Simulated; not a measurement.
**Coordination and O-17 quadrupole coupling in WO3 under strain**

Cell: a COD entry, relaxed with PBE at fixed cell and then changed (z stretched by 1 %, ions relaxed).

```xyz
16
Lattice="5.2885 0.0000 0.0000 0.0000 5.2885 0.0000 0.0000 0.0000 7.9412" Properties=species:S:1:pos:R:3 pbc="T T T"
W     2.6442    0.0000    2.2503
W     0.0000    2.6442    1.7203
W     0.0000    2.6442    5.6909
W     2.6442    0.0000    6.2209
O     1.1256    4.1629    1.9853
O     3.7698    3.7698    1.9853
O     4.1629    1.1256    1.9853
O     1.5187    1.5187    1.9853
O     1.5187    3.7698    5.9559
O     4.1629    4.1629    5.9559
O     3.7698    1.5187    5.9559
O     1.1256    1.1256    5.9559
O     2.6442    0.0000    0.0352
O     0.0000    2.6442    3.9354
O     0.0000    2.6442    7.9060
O     2.6442    0.0000    4.0059
```

Sites (sets of like atoms) are named by element and the number of their first atom in this list.

Computed with an electronic-structure code: DFT, PBE, plane waves and PAW, scalar-relativistic, 420 eV cutoff, Γ-centred 5×5×3 k-points, Fermi–Dirac smearing 0.02 eV.

Q(O-17) = -25.58 mb.

Task: Rank these O sites by |C_Q|, smallest first.
A. O13: 2 W at 1.76–2.22 Å, angle 180°
B. O5: 2 W at 1.91 Å, angle 163°

Result: A (1.09 MHz, η = 0.00), B (2.94 MHz, η = 0.41).

An axis of threefold or higher order runs through O13, so V_zz lies along it and η is zero.

Without spin–orbit coupling the gradients at and beside W can be off by some per cent, at some sites by more.

The run behind this (16 atoms in its input) took 21 s (wall time) on 4 threads of Intel Xeon Platinum 8259CL (Skylake/Cascade Lake), with a peak memory of 0.87 GiB. Command: `dft run input.yaml --threads 4 --pin off --max-ram 8192MiB --backend cpu --events-out ev --progress --plain --runs-dir out`. The host was shared, so the time is rough. The program was a development build.
